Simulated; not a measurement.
## What DFT gives for LiHO3

```xyz
10
Lattice="2.1418 3.7098 0.0000 -2.1418 3.7098 0.0000 0.0000 -2.4732 4.2201" Properties=species:S:1:pos:R:3 pbc="T T T"
H     0.0000    2.4732    0.0667
H     0.0000    2.4732    4.1534
Li    0.0000    0.0000    1.7598
Li    0.0000    4.9464    2.4603
O    -0.5333    1.2057    3.3006
O     1.3644    2.6451    3.3006
O    -0.8310    3.5688    3.3006
O     0.5333    3.7407    0.9196
O    -1.3644    2.3013    0.9196
O     0.8310    1.3776    0.9196
```

Single point with PBE, no spin polarisation. Cutoff 420 eV, PAW datasets, 6×6×6 Γ-centred k mesh, methfessel-paxton filling (width 0.2271 eV).

(1) Is the cell too large or too small?

(2) Where is the largest force?

(3) Which element gives electrons and which takes them?

(4) Describe some of the short contacts.

(5) Is there a gap?

Origin: a known structure type with other elements, at an estimated volume, so it need not be a known compound. Caveats: many states at the Fermi level without spin polarisation, so a magnetic state may lie lower; wide smearing.

Results:

(1) The pressure is 12.6 GPa (compression positive), so with the atoms held at these fractions the cell would first expand; the forces are large, so a full relaxation may end otherwise. The principal stresses 10.6, 10.6, 16.7 GPa differ, so its shape would change too.

(2) The largest is on O7 (and as large on other atoms): 1.07 eV/Å, components (-0.31, -1.01, -0.16). It makes 65° with the line to a nearest neighbour, H2 at 1.62 Å.

(3) Bader charges in e: Li +0.87, H +0.58, O -0.48. In the mean Li gives up most and O takes most.

(4) H–O at 1.62 Å: least valence density 0.40 e/Å³ and ELF 0.34 there. Li–O at 1.81 Å: least valence density 0.27 e/Å³ and ELF 0.08 there. Both are smooth PAW fields, read partly inside the augmentation spheres.

(5) It is a metal, with about 12 states/eV a cell as the mean within 0.25 eV of the Fermi level, mostly O p (99 %).

Cost: the run behind this (10 atoms in its input) took 1.8 min of wall time on one thread (processor not recorded). The program was a development build.
